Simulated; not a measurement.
Runs of the program on ZrB. Symmetry: Pmm2, No. 25, orthorhombic system. The conventional cell has a = 3.306 Å, b = 3.355 Å, c = 2.943 Å, α = 90.00°, β = 90.00°, γ = 90.00°. Zr (site symmetry mm2) is surrounded by 8 B at 2.60 to 2.99 Å and 2 Zr at 2.94 Å. Around B (site symmetry mm2) lie 8 Zr at 2.60 to 2.99 Å and 2 B at 2.94 Å. The cell was built by a generator and needn't be a form met in nature.

```tsv
task	level	cell	smearing	gap on the mesh (eV)	pressure (GPa)	relaxed volume (Å³/atom)	largest force (eV/Å)
relaxation of cell and atoms	revPBE+D3(BJ)	relaxed	fermi-dirac 0.05 eV	none	0.0	13.11	-
single point	PBE	as given	gaussian 0.021 eV	none	-16.2	-	0.21
single point	PBE	as given	gaussian 0.024 eV	none	-16.2	-	0.21
single point	PBE	as given	gaussian 0.016 eV	none	-16.3	-	0.21
single point	PBE	as given	gaussian 0.013 eV	none	-16.3	-	0.20
single point	PBE	as given	gaussian 0.014 eV	none	-16.3	-	0.20
single point	PBE	as given	gaussian 0.023 eV	none	-16.2	-	0.21
relaxation of cell and atoms	RPBE+D4	relaxed	fermi-dirac 0.05 eV	none	0.0	(a)	-
```

Alike in all rows: potentials or basis built-in PAW; no spin polarisation; k mesh 8 × 8 × 9; cutoff (eV) 420.

Problem. Fill in the values left out.

Solution. (a) 13.34.

Caveats: so large a pressure means that the cell lies far from this level's equilibrium, or that cutoff or potentials fall short (some runs); the volume moved by over 15 % (some runs); the plane-wave basis is chosen anew once the cell has moved, so the energies of steps on either side of that aren't comparable (some runs); pairwise dispersion overbinds metals, which lowers pressure and volume (some runs); the PAW data sets come from PBE, with cores solved anew for the run's functional, which leaves a small shift of forces and pressure (some runs).

A k mesh can miss the band edges, and the runs leave out spin-orbit coupling on Zr.

A gap of «none» marks a metal or a gap under the smearing width.

Wall times with 2 atoms in the input: PBE single point (6 runs), 4.2 to 6.2 s each; revPBE+D3(BJ) cell relaxation, 50 s; RPBE+D4 cell relaxation, 60 s. They ran on 2 threads of Intel Xeon at 2.5 GHz (Skylake/Cascade Lake). Launch command: `dft run input.yaml --threads 2 --pin off --max-ram 5632MiB --backend cpu --events-out ev --progress --plain --runs-dir out`. The times give a sense of scale, and aren't a controlled comparison. The hosts were shared, and the program was a development build.
